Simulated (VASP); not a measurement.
Li6TeO6: electric field gradients with r2SCAN

The system is Li6TeO6.

```xyz
13
Lattice="3.9600 2.2863 2.3215 -3.9600 2.2863 2.3215 0.0000 -4.5726 2.3215" Properties=species:S:1:pos:R:3 pbc="T T T"
Li    1.1772    1.6191    2.2646
Li   -1.9907    0.2100    2.2646
Li    0.8135   -1.8290    2.2646
Li   -1.1772   -1.6191    4.6998
Li    1.9907   -0.2100    4.6998
Li   -0.8135    1.8290    4.6998
Te    0.0000    0.0000    0.0000
O     2.8194    1.1680    3.4451
O    -2.4212    1.8576    3.4451
O    -0.3982   -3.0256    3.4451
O    -2.8194   -1.1680    3.5193
O     2.4212   -1.8576    3.5193
O     0.3982    3.0256    3.5193
```

The cell comes from a database or a generator and needn't be the stable form of this composition.

```
Program                : VASP 6.6.1
Task                   : electric field gradients
Functional             : r2SCAN
Potentials or basis    : VASP PAW PBE potentials, release 64 (Li_sv, Te, O)
Cutoff                 : 520 eV
k mesh                 : 5 × 5 × 5
Occupations            : fermi-dirac, width 0.02 eV
Spin                   : no spin polarisation
Dipole correction      : no
Further INCAR settings : ALGO = Normal; EDIFF = 1e-08; NBANDS = 42
```

```
Largest force          : 0.507 eV/Å
Band gap on the k mesh : 3.68 eV, indirect (least direct gap 3.91 eV)
```

Forces on the atoms (eV/Å):
```
Li   0.000  0.064  0.032
Li  -0.055 -0.032  0.032
Li   0.056 -0.032  0.032
Li   0.000 -0.064 -0.032
Li   0.055  0.032 -0.032
Li  -0.056  0.032 -0.032
Te   0.000  0.000  0.000
O    0.315  0.255 -0.306
O   -0.378  0.145 -0.306
O    0.063 -0.400 -0.306
O   -0.315 -0.255  0.306
O    0.378 -0.145  0.306
O   -0.063  0.400  0.306
```

Levels at points of the mesh, in eV from the valence-band top:
```csv
k point,band 26,band 27,band 28,band 29,band 30,band 31,band 32,band 33,band 34,band 35
"(0.00, 0.00, 0.00)",-0.58,-0.58,-0.50,-0.50,-0.23,3.68,6.67,9.11,9.11,9.23
```

Electric field gradients, principal values (V/Å²):
```tsv
atom	Vxx	Vyy	Vzz
1 Li	0.048	0.681	-0.729
2 Li	0.048	0.681	-0.729
3 Li	0.048	0.681	-0.729
4 Li	0.048	0.681	-0.729
5 Li	0.048	0.681	-0.729
6 Li	0.048	0.681	-0.729
7 Te	-5.907	-5.907	11.814
8 O	-49.712	-62.699	112.411
9 O	-49.712	-62.699	112.411
10 O	-49.712	-62.699	112.411
11 O	-49.712	-62.699	112.411
12 O	-49.712	-62.699	112.411
13 O	-49.712	-62.699	112.411
```

Run time: 8.3 min on 1 thread of AMD EPYC 9R45 96-Core Processor (Zen 5), on a shared host, peak memory 0.28 GiB.

Caveat: the PAW data sets were made with another functional, which shifts forces and pressure a little; spin-orbit coupling is left out, which moves the levels of the heavy elements; an odd mesh through Γ misses points on the zone boundary, where band edges often lie.
